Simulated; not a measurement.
The calculation used DFT PBE, scalar-relativistic, plane waves, PAW. All cells share a 420 eV cutoff and Γ-centred k meshes spaced at most about 0.3 Å⁻¹ (about 0.25 or finer for metals, 2π included). No spin polarisation in the final relaxations.

Each of these unrelaxed guesses is relaxed in cell and atoms within its symmetry. A guess keeps its type if space group and coordination stay and the shape of the cell changes little (axis ratios within about 15 %, angles within 6°); the volume may change.

1. In4P

```cif
data_structure
_symmetry_space_group_name_H-M 'Pm-3m'
_symmetry_Int_Tables_number 221
_cell_length_a 5.2338
_cell_length_b 5.2338
_cell_length_c 5.2338
_cell_angle_alpha 90.000
_cell_angle_beta 90.000
_cell_angle_gamma 90.000
_cell_volume 143.37
loop_
_atom_site_label
_atom_site_type_symbol
_atom_site_symmetry_multiplicity
_atom_site_Wyckoff_symbol
_atom_site_fract_x
_atom_site_fract_y
_atom_site_fract_z
_atom_site_occupancy
In1 In 3 d 0.50000 0.00000 0.00000 1
In2 In 1 a 0.00000 0.00000 0.00000 1
P1 P 1 b 0.50000 0.50000 0.50000 1
```

2. HfBr5

```cif
data_structure
_symmetry_space_group_name_H-M 'P-62m'
_symmetry_Int_Tables_number 189
_cell_length_a 6.6541
_cell_length_b 6.6541
_cell_length_c 6.0747
_cell_angle_alpha 90.000
_cell_angle_beta 90.000
_cell_angle_gamma 120.000
_cell_volume 232.93
loop_
_atom_site_label
_atom_site_type_symbol
_atom_site_symmetry_multiplicity
_atom_site_Wyckoff_symbol
_atom_site_fract_x
_atom_site_fract_y
_atom_site_fract_z
_atom_site_occupancy
Hf1 Hf 1 b 0.00000 0.00000 0.50000 1
Br1 Br 3 f 0.00000 0.66789 0.00000 1
Br2 Br 2 d 0.33333 0.66667 0.50000 1
```

3. ZrTi3C2

```cif
data_structure
_symmetry_space_group_name_H-M 'R-3m:H'
_symmetry_Int_Tables_number 166
_cell_length_a 5.1656
_cell_length_b 5.1656
_cell_length_c 12.1153
_cell_angle_alpha 90.000
_cell_angle_beta 90.000
_cell_angle_gamma 120.000
_cell_volume 279.97
loop_
_atom_site_label
_atom_site_type_symbol
_atom_site_symmetry_multiplicity
_atom_site_Wyckoff_symbol
_atom_site_fract_x
_atom_site_fract_y
_atom_site_fract_z
_atom_site_occupancy
Zr1 Zr 3 a 0.00000 0.00000 0.00000 1
Ti1 Ti 9 d 0.83333 0.16667 0.16667 1
C1 C 6 c 0.33333 0.66667 0.29308 1
```

Q: Which keep their type?

A: Guess 1 keeps its type. Symmetry leaves only the cell edge free in guess 1, so these can't change.

```
guess  kept  start group  end group  V start (Å³/atom)  V end  b/a and c/a, end over start  nearest neighbours start  nearest neighbours end
    1   yes        Pm-3m      Pm-3m               28.7   33.9                   1.00, 1.00              In 2/6, P 12            In 2/6, P 12
    2    no        P-62m      P-62m               38.8   37.4                   1.00, 0.41              Br 12, Hf 12              Br 2, Hf 6
    3    no         R-3m       R-3m               15.6   20.5                   1.00, 1.21          C 16, Ti 6, Zr 6        C 3, Ti 2, Zr 12
```

Neighbours count within 15 % of an atom's shortest distance; end groups are read at 0.02 Å (0.05 Å in metals).

No dispersion correction is applied, so the spacing and binding between layers, chains or molecules are poorly described (HfBr5 P-62m). Spin–orbit coupling, which can matter for Hf, is left out. In HfBr5 P-62m an odd number of electrons in the primitive cell allows no gap without spin; a larger cell or a magnetic state could open one. P stands nearly free of neighbours here, and without spin polarisation the energy of such atoms comes out too high. A magnetic state wasn't ruled out in cells without spin, among them In4P Pm-3m, HfBr5 P-62m. Cells relaxed within their symmetry can be saddle points.

In counts of neighbours, a slash parts the counts of unlike sites.

Cost: 3 of the runs behind this (PBE cell relaxation; inputs of 5 to 6 atoms) took 1.8 to 6.7 min of wall time each, on one thread of Intel Xeon at 2.5 GHz (Skylake/Cascade Lake). Launch command: `dft run input.yaml --threads 1 --pin off --max-ram 2560MiB --backend cpu --events-out ev --progress --plain --runs-dir out`. The hosts were shared, so the times are rough. The program was a development build.
